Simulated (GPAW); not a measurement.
GaF, 2 atoms in the cell. Symmetry: F-43m, No. 216, cubic system. The conventional cell has a = 5.154 Å, b = 5.154 Å, c = 5.154 Å, α = 90.00°, β = 90.00°, γ = 90.00°. Ga (site symmetry -43m) is surrounded by 4 F at 2.23 Å. F (site symmetry -43m) has 4 Ga at 2.23 Å as nearest neighbours. The cell was built by a generator and needn't be a form met in nature.

| Item | Value |
| --- | --- |
| Program | GPAW 26.7.0 |
| Task | relaxation of cell and atoms |
| Functional | BLYP |
| Potentials or basis | PAW data sets generated in the run's folder for this functional |
| Cutoff | 800 eV |
| Basis | pw |
| k mesh | 9 × 9 × 9 |
| Occupations | fermi-dirac, width 0.05 eV |
| Spin | no spin polarisation |
| Eigensolver | davidson |
| Maxiter | 150 |
| Optimizer | FIRE |
| Fmax | 0.02 eV/Å |
| Max steps | 60 |
| Convergence | density=1e-05 forces=0.0001 |

Potentials or basis: PAW data sets generated in the run's folder for this functional, pw.

Run with:

```console
$ gpaw-setup -f BLYP F Ga
$ OMP_NUM_THREADS=1 python run.py
```

Hardware: 1 thread of Arm Neoverse V2, on a shared host.

How long does it take, and how much memory?

Run time: 74 s on 1 thread of Arm Neoverse V2 (shared host), peak memory 0.22 GiB. Counts: scf iterations 64, plane waves 1807, bands 13, k points 35, ion steps 6.
